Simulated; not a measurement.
# Computed properties of MoWS₄ (2H bulk sites, P-6m2)

All numbers come from a PAW code. The cell comes from a prototype generator: it can be a known phase or a hypothetical one. No magnetic order is allowed.

A 6-atom cell of MoWS₄ built on the 2H bulk structure (relaxed group P-6m2), relaxed with r2SCAN+rVV10. It is hexagonal, P-6m2 (No. 187); conventional cell a = 3.171 Å, c = 12.464 Å, 18.09 Å³ an atom. Mo has 6 S at 2.40 Å; W has 6 S at 2.41 Å; S has 3 W at 2.41 Å; S has 3 Mo at 2.40 Å.

```yaml
crystal:
  lattice:
    - [3.17140, 0.00000, 0.00000]
    - [-1.58570, 2.74651, 0.00000]
    - [0.00000, 0.00000, 12.46362]
  atoms:
    - { symbol: Mo, position: [0.33333, 0.66667, 0.50000] }
    - { symbol: W, position: [0.66667, 0.33333, 0.00000] }
    - { symbol: S, position: [0.33333, 0.66667, 0.87466] }
    - { symbol: S, position: [0.66667, 0.33333, 0.62486] }
    - { symbol: S, position: [0.33333, 0.66667, 0.12534] }
    - { symbol: S, position: [0.66667, 0.33333, 0.37514] }
```

Relaxed lattice by functional, symmetry kept:
```tsv
functional	k mesh	a (Å)	c (Å)	volume (Å³/atom)
PBE-D3(BJ)	12×12×2	3.152	12.118	17.37
r2SCAN+rVV10	12×12×2	3.171	12.464	18.09
```

Gaps on the r2SCAN+rVV10 cell, each the least over its mesh and the special points:
```
  level   k mesh  gap (eV)      kind  edges  least direct gap (eV)
    PBE  12×12×2      0.94  indirect  Γ → K                   1.48
PBE+SOC  12×12×2      0.92  indirect  Γ → K                   1.27
 r2SCAN  12×12×2      0.99  indirect  Γ → K                   1.58
  HSE06    6×6×2      1.37  indirect  Γ → K                   1.91
   PBE0    6×6×2      2.02  indirect  Γ → K                   2.57
```
PBE, PBE+SOC: smearing of 0.02 eV; the others have fixed occupations.
Wave cutoffs: 420 eV, 500 eV (r2SCAN).

The HSE06 gap is indirect, 1.37 eV (Γ to K), below the direct gap of 1.91 eV at K. Spin-orbit coupling changes the PBE gap by -0.02 eV, to 0.92 eV.

r2SCAN covers 14 % of the step from PBE to HSE06. For gaps to 0.1 eV, spin-orbit coupling (up to 0.21 eV here) has to be included. Among these functionals the gap stays indirect.

r2SCAN (ground state on 9×9×2): The clamped-ion dielectric constant comes out as 13.98 along x and y, 5.60 along z. Born charges, averaged over directions: Mo -0.74, W -0.40, S +0.19 to +0.37 e. The program notes that the ground state's band table doesn't vouch for all the bands that the response reads.

Only the levels marked +SOC include spin-orbit coupling.

The meshes of the hybrids are coarse, so their gaps aren't converged to the digits shown.

Time and hardware: 8 timed runs behind this (inputs of 6 atoms) needed 5.4 to 90 s of wall time each (median 27 s), on 2 threads of AMD EPYC 7R13 (Zen 3), plus one NVIDIA H100 GPU for 4 of the runs. Among them: PBE band structure, 11 s on 2 threads; r2SCAN single point, 12 s on 2 threads; PBE0 single point, 27 s on one NVIDIA H100 GPU, with 2 threads; HSE06 single point, 28 s on one NVIDIA H100 GPU, with 2 threads; PBE-D3(BJ) relaxation, 31 s on 2 threads; r2SCAN+rVV10 relaxation, 90 s on 2 threads. Launch command of the longest: `dft run input.yaml --threads 2 --pin off --max-ram 29491MiB --backend cpu --events-out ev --progress --plain --runs-dir out`. Each time covers all that its run computed. The hosts were shared, and the program was a development build.
